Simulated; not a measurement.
**Two states of YCrO₃**

```
Cr O Y
1.0
     2.73907    1.58140    4.40934
    -2.73907    1.58140    4.40934
     0.00000   -3.16281    4.40934
Cr O Y
2 6 2
Direct
  0.00000 0.00000 0.00000
  0.50000 0.50000 0.50000
  0.74350 0.75650 0.25000
  0.25000 0.74350 0.75650
  0.75650 0.25000 0.74350
  0.25650 0.24350 0.75000
  0.75000 0.25650 0.24350
  0.24350 0.75000 0.25650
  0.25000 0.25000 0.25000
  0.75000 0.75000 0.75000
```

Level: PBE, with U_eff = 4.1 eV on Cr d, U_eff = 3.13 eV on O p, V = 0.95 eV between Cr d and O p within 2.314 Å (all-electron-ortho-atomic projectors); 420 eV; 4×4×4 Γ-centred mesh; fermi-dirac occupations (width 0.1 eV); the program, fixed geometry.

State A: Cr1 down, Cr2 up (collinear spin). State B: Cr1 up, Cr2 up (collinear spin).

Task: Which state is lower, and how do they differ?

Result: State A is lower by 18.2 meV an atom at zero smearing.

```
state  free energy (meV/atom)  largest moment in a small sphere (μB)  net moment (μB/cell)  gap on mesh (eV)  pressure (GPa)  largest force (eV/Å)
    A                     0.0                                   2.34                  0.00              2.35            -3.3                  0.20
    B                    18.2                                   2.35                  6.00              1.99            -2.4                  0.21
```

Origin: a known structure type with other elements, at an estimated volume, so it need not be a known compound.

Of two timed runs behind this (inputs of 10 atoms), the shorter needed 43 s of wall time and the longer 72 s, on 2 threads (processor not recorded). The program was a development build.
